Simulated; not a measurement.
All numbers below come from DFT PBE, scalar-relativistic, plane waves, PAW. All cells share a 420 eV cutoff and Γ-centred k meshes spaced at most about 0.3 Å⁻¹ (about 0.25 or finer for metals, 2π included). No spin polarisation.

All energies are static (0 K, no zero-point motion).

Question: Order these relaxed structures of Ga₄SbAs by energy, lowest first, with the energy over the lowest of them.
A.

```
CELL_PARAMETERS angstrom
0.00000 3.98018 3.98018
3.98018 0.00000 3.98018
3.98018 3.98018 0.00000
ATOMIC_POSITIONS crystal
Ga 0.37458 0.37458 0.87627
Ga 0.87627 0.37458 0.37458
Ga 0.37458 0.37458 0.37458
Ga 0.37458 0.87627 0.37458
Sb 0.75000 0.75000 0.75000
As 0.00000 0.00000 0.00000
```

B.

```
CELL_PARAMETERS angstrom
5.37266 0.00000 0.00000
-2.68633 4.65286 0.00000
0.00000 0.00000 5.45184
ATOMIC_POSITIONS crystal
Ga 0.33333 0.66667 0.00000
Ga 0.16790 0.33580 0.50000
Ga 0.66420 0.83210 0.50000
Ga 0.16790 0.83210 0.50000
Sb 0.00000 0.00000 0.00000
As 0.66667 0.33333 0.00000
```

Answer: A (0 meV/atom), B (59 meV/atom). Forms: A F-43m; B P-6m2. Both come from invented guesses. Even the lowest of the cells shown lies +0.22 eV/atom against the elements.

These runs have no spin–orbit coupling, which can matter for Sb. Cells relaxed within their symmetry can be saddle points. Some structure types and database cells were kept out of the candidates from the start, so a known form may be missing.
